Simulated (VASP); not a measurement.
# AgCl: forms and broadenings of the independent-particle spectrum

AgCl, Pm-3m (no. 221), 2 atoms in the cell. PBE, independent-particle dielectric function; PAW potentials Ag, Cl (PBE set).

## Input

INCAR.step1:
```
SYSTEM = AgCl
  PREC = Accurate
  ENCUT = 300
  ISMEAR = 0
  SIGMA = 0.02
  EDIFF = 1E-8
  LASPH = .True.
  KPAR = 4
  LWAVE = .False.
  LCHARG = .False.
  LEPSILON = .True.
```

INCAR.step2, as INCAR.step1 but for:
```
- LWAVE = .False.
- LEPSILON = .True.
+ LWAVE = .True.
+ NBANDS = 41
```

INCAR.step3, as INCAR.step2 but for:
```
- EDIFF = 1E-8
- LWAVE = .True.
+ EDIFF = 1E-7
+ LWAVE = .False.
+ LOPTICS = .True.
+ NEDOS = 2000
+ CSHIFT = 0.1
+ ALGO = None
+ NELM = 1
+ ISTART = 1
```

INCAR.step4, as INCAR.step3 but for:
```
+ LNABLA = .True.
```

INCAR.step5, as INCAR.step4 but for:
```
- LNABLA = .True.
+ LPEAD = .True.
+ IPEAD = 1
```

INCAR.step6, as INCAR.step5 but for:
```
- IPEAD = 1
+ IPEAD = 3
```

INCAR.step7 changes the same tag again: IPEAD = 4.

INCAR.step8, as INCAR.step7 but for:
```
- CSHIFT = 0.1
- LPEAD = .True.
- IPEAD = 4
+ CSHIFT = 0.03
```

INCAR.step9, as INCAR.step8 but for:
```
- CSHIFT = 0.03
+ CSHIFT = 0.2
```

INCAR.step10 changes the same tag again: CSHIFT = 0.05.

INCAR.step11, as INCAR.step10 but for:
```
- ISMEAR = 0
- CSHIFT = 0.05
+ ISMEAR = -5
+ CSHIFT = 0.1
```

INCAR.step12, as INCAR.step11 but for:
```
- ISMEAR = -5
- SIGMA = 0.02
+ ISMEAR = 0
+ SIGMA = 0.2
```

INCAR.step13, as INCAR.step12 but for:
```
- SIGMA = 0.2
+ SIGMA = 0.02
+ OMEGAMAX = 12
```

INCAR.step14, as INCAR.step13 but for:
```
- OMEGAMAX = 12
+ OMEGAMAX = 60
```

KPOINTS:
```
k-points
0
Gamma
  12 12 12
```

POSCAR:
```
AgCl
1.0
    3.4339730000      0.0000000000      0.0000000000
    0.0000000000      3.4339730000      0.0000000000
    0.0000000000      0.0000000000      3.4339730000
Ag Cl
1 1
Direct
    0.0000000000      0.0000000000      0.0000000000
    0.5000000000      0.5000000000      0.5000000000
```

Commands (each step's output is kept before the next begins):
```
cat potpaw_PBE.64/Ag/POTCAR potpaw_PBE.64/Cl/POTCAR > POTCAR
cp INCAR.step1 INCAR
mpirun -np 4 vasp_std > vasp.out
rm WAVECAR CHG
cp INCAR.step2 INCAR
mpirun -np 4 vasp_std > vasp.out
cp INCAR.step3 INCAR
mpirun -np 4 vasp_std > vasp.out
cp INCAR.step4 INCAR
mpirun -np 4 vasp_std > vasp.out
cp INCAR.step5 INCAR
mpirun -np 4 vasp_std > vasp.out
cp INCAR.step6 INCAR
mpirun -np 4 vasp_std > vasp.out
cp INCAR.step7 INCAR
mpirun -np 4 vasp_std > vasp.out
cp INCAR.step8 INCAR
mpirun -np 4 vasp_std > vasp.out
cp INCAR.step9 INCAR
mpirun -np 4 vasp_std > vasp.out
cp INCAR.step10 INCAR
mpirun -np 4 vasp_std > vasp.out
cp INCAR.step11 INCAR
mpirun -np 4 vasp_std > vasp.out
cp INCAR.step12 INCAR
mpirun -np 4 vasp_std > vasp.out
cp INCAR.step13 INCAR
mpirun -np 4 vasp_std > vasp.out
cp INCAR.step14 INCAR
mpirun -np 4 vasp_std > vasp.out
```

## Result

- Direct gap on the mesh (eV): 2.07
- Gap on the mesh (eV): 0.56
- Bands: 41

One ground state, settings moved in the last step alone:

| Settings | ε at zero frequency | Mean energy of the absorption, weighted by Im ε (eV) | Time (s) |
|---|---|---|---|
| longitudinal form, CSHIFT 0.1 | 5.95 | 8.75 | 3 |
| transversal form (LNABLA) | 6.33 | 8.96 | 3 |
| finite differences (LPEAD), order 1 | 5.78 | 8.85 | 4 |
| finite differences (LPEAD), order 3 | 5.93 | 8.76 | 7 |
| finite differences (LPEAD), order 4 | 5.94 | 8.75 | 8 |
| CSHIFT 0.2 | 5.94 | 8.78 | 3 |
| tetrahedron method | 5.87 | 8.79 | 4 |
| SIGMA 0.2 | 5.97 | 8.75 | 4 |
| OMEGAMAX 12, which cuts the spectrum short | 5.20 | – | 3 |
| OMEGAMAX 60 | 5.95 | 8.75 | 3 |

The mean energy covers the spectrum up to 20 eV.

On the same mesh, density-functional perturbation theory with local fields gives ε = 5.76.

VASP 6.6.1 took 127 s on 4 cores (Intel Xeon Platinum 8259CL @ 2.50GHz (Skylake/Cascade Lake)), a shared host.
